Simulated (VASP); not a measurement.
A run of VASP 6.6.1:

Contents of INCAR:

```
SYSTEM = Sn5S8
  PREC = Accurate
  ENCUT = 520
  EDIFF = 1E-6
  ISMEAR = 0
  SIGMA = 0.02
  LREAL = .FALSE.
  LASPH = .TRUE.
  NELM = 100
  ALGO = Fast
  ISIF = 2
  LWAVE = .FALSE.
  LCHARG = .FALSE.
  GGA = PE
  NBANDS = 71
```

Contents of KPOINTS:

```
Automatic mesh
0
G
  2 2 1
  0 0 0
```

The input POSCAR:

```
Sn5S8
1.0
    7.4000000000      0.0000000000      0.0000000000
   -3.7000000000      6.4085880000      0.0000000000
    0.0000000000      0.0000000000     14.9000000000
Sn S
5 8
Direct
   -0.0035667145     -0.0113074830      0.1659957047
   -0.0064969485      0.4949861030      0.1488070470
    0.4887118661      0.0103545430      0.1550626174
    0.4945602686      0.4910743209      0.1657739597
    0.0740659481      0.4114697341      0.3831834228
    0.3231423691      0.1553360896      0.2696902013
    0.1632260212      0.3202090695      0.0624480537
    0.3228148135      0.6588242215      0.2646873154
    0.1622554433      0.8352668326      0.0573493289
    0.8296551883      0.1590365928      0.2653709396
    0.6554381081      0.3330008108      0.0553414094
    0.8361340060      0.6431688228      0.2659326174
    0.6583648586      0.8336583659      0.0692166443
```

Potentials or basis: VASP PAW PBE potentials, release 64 (Sn_d, S).

Launch:

```console
$ cat potpaw_PBE.64/Sn_d/POTCAR potpaw_PBE.64/S/POTCAR > POTCAR
$ mpirun -np 1 vasp_std > vasp.out
```

Hardware: 1 thread of Intel(R) Xeon(R) Platinum 8488C (Sapphire Rapids), with other jobs on the host.

Question: Estimate the wall time of this run.

Answer: It took 7.4 min on 1 thread of Intel(R) Xeon(R) Platinum 8488C (Sapphire Rapids) (shared host), peak memory 0.74 GiB. Counts: scf iterations 23, k points 4.
